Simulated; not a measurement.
Level of theory: DFT PBE, scalar-relativistic, plane waves, PAW. All cells share a 420 eV cutoff and Γ-centred k meshes spaced at most about 0.3 Å⁻¹ (about 0.25 or finer for metals, 2π included). No spin polarisation.

These are static total energies at zero pressure.

Task: Which of these relaxed structures of Cd₂Cu₂O is the lowest in energy?
A.

```
Cd Cu O
1.0
     3.43891    0.00000    0.00000
     0.00000    3.43891    0.00000
     0.00000    0.00000    6.50494
Cd Cu O
2 2 1
Direct
  0.50000 0.50000 0.00000
  0.50000 0.50000 0.50000
  0.00000 0.00000 0.69103
  0.00000 0.00000 0.30897
  0.00000 0.00000 0.00000
```

B.

```
Cd Cu O
1.0
    -1.90618    1.90618    5.99395
     1.90618   -1.90618    5.99395
     1.90618    1.90618   -5.99395
Cd Cu O
2 2 1
Direct
  0.30772 0.30772 0.00000
  0.69228 0.69228 0.00000
  0.50000 0.00000 0.50000
  0.00000 0.50000 0.50000
  0.00000 0.00000 0.00000
```

C.

```
Cd Cu O
1.0
     0.00000    4.39229    4.39229
     4.39229    0.00000    4.39229
     4.39229    4.39229    0.00000
Cd Cu O
4 4 2
Direct
  0.62500 0.12500 0.62500
  0.12500 0.62500 0.62500
  0.62500 0.62500 0.62500
  0.62500 0.62500 0.12500
  0.12500 0.62500 0.12500
  0.12500 0.12500 0.12500
  0.12500 0.12500 0.62500
  0.62500 0.12500 0.12500
  0.25000 0.25000 0.25000
  0.00000 0.00000 0.00000
```

Result: C. The next of these, A, lies 13 meV/atom higher. Forms: C Fd-3m; A P4/mmm; B I4/mmm. Counting Cd or Cu atoms around O (for each partner element, those within 1.25 times its shortest distance or 1.15 times the sum of covalent radii, where it is the nearest in units of that sum or under 1.3; a plus sign parts groups by distance over the sum of covalent radii): C has O 4; A has O 2+4; B has O 4. All come from invented guesses. The lowest form computed isn't among them: it has space group P-3m1 (No. 164), 15.2 Å³/atom and lies 5 meV/atom below the best shown.

The k mesh leaves some 4 meV/atom of noise in the energy of each metallic cell. A magnetic state wasn't ruled out in cells without spin, among them Fd-3m, P4/mmm, I4/mmm. No Hubbard U is applied to the 3d shell of Cu. Cells relaxed within their symmetry can be saddle points. Some types were kept out of the candidates beforehand, so the set may lack a known form.
